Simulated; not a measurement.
Theory: DFT PBE, scalar-relativistic, plane waves, PAW. Settings: cutoff 420 eV, Γ-centred meshes spaced at most about 0.3 Å⁻¹, and about 0.25 Å⁻¹ or finer for metals (2π included), Gaussian smearing. Spin is collinear.

Temperature and zero-point effects are left out.

Compare these two cells of Mn₃B₂P, each relaxed at this level.

1. (parallel moments up to 1.9 μB, small opposite ones on other atoms)

```
CELL_PARAMETERS angstrom
3.12662 0.00000 0.00000
0.00000 3.12662 0.00000
0.00000 0.00000 5.86340
ATOMIC_POSITIONS crystal
Mn 0.00000 0.50000 0.36424
Mn 0.50000 0.00000 0.63576
Mn 0.50000 0.50000 0.00000
B 0.00000 0.50000 0.72389
B 0.50000 0.00000 0.27610
P 0.00000 0.00000 0.00000
```

2. (opposed moments near 1.7 μB on the magnetic atoms, averaged by element; signs in the order of the file + + + − − − 0 0 0 0 0 0)

```
CELL_PARAMETERS angstrom
2.92436 0.00000 0.00000
-1.46218 2.53257 0.00000
0.00000 0.00000 16.39759
ATOMIC_POSITIONS crystal
Mn 0.33333 0.66667 0.85772
Mn 0.66667 0.33333 0.14228
Mn 0.00000 0.00000 0.00000
Mn 0.33333 0.66667 0.35773
Mn 0.66667 0.33333 0.64228
Mn 0.00000 0.00000 0.50000
B 0.33333 0.66667 0.07403
B 0.66667 0.33333 0.92597
B 0.33333 0.66667 0.57403
B 0.66667 0.33333 0.42597
P 0.00000 0.00000 0.75000
P 0.00000 0.00000 0.25000
```

Question: Which would you expect to be lower, and how large is the difference?

Answer: Cell 2 is lower, by 36 meV/atom. Cell 1 has space group P-4m2 (No. 115), 9.6 Å³/atom and no gap on its mesh; cell 2 has space group P-3m1 (No. 164), 10.1 Å³/atom and no gap. Counting B or P atoms around Mn (for each partner element, those within 1.25 times its shortest distance or 1.15 times the sum of covalent radii, where it is the nearest in units of that sum or under 1.3; a slash parts the counts of unlike sites), cell 1 has Mn 7/8 and cell 2 has Mn 6. Their magnetic states differ too, which can make part of the margin. The lower one is the more open, so pressure narrows the difference. In cell 1, Mn on a site of symmetry 2mm is surrounded by 1 B at 2.11 Å, 4 B at 2.27 Å, 2 P at 2.65 Å and 6 Mn at 2.65–2.72 Å; around B lie 1 Mn at 2.11 Å, 2 P at 2.25 Å and 6 Mn at 2.25–2.27 Å; P has 4 Mn at 2.21 Å, 4 B at 2.25 Å and 4 Mn at 2.65 Å; 1 more site not described. In cell 2, Mn on a site of symmetry 3m is surrounded by 3 B at 2.03 Å and 3 P at 2.44 Å; around B lie 6 Mn at 2.03–2.08 Å; P has 6 Mn at 2.44 Å; 1 more site not described. Both come from invented guesses.

Another magnetic order may lie lower. Cells relaxed within their symmetry can be saddle points.
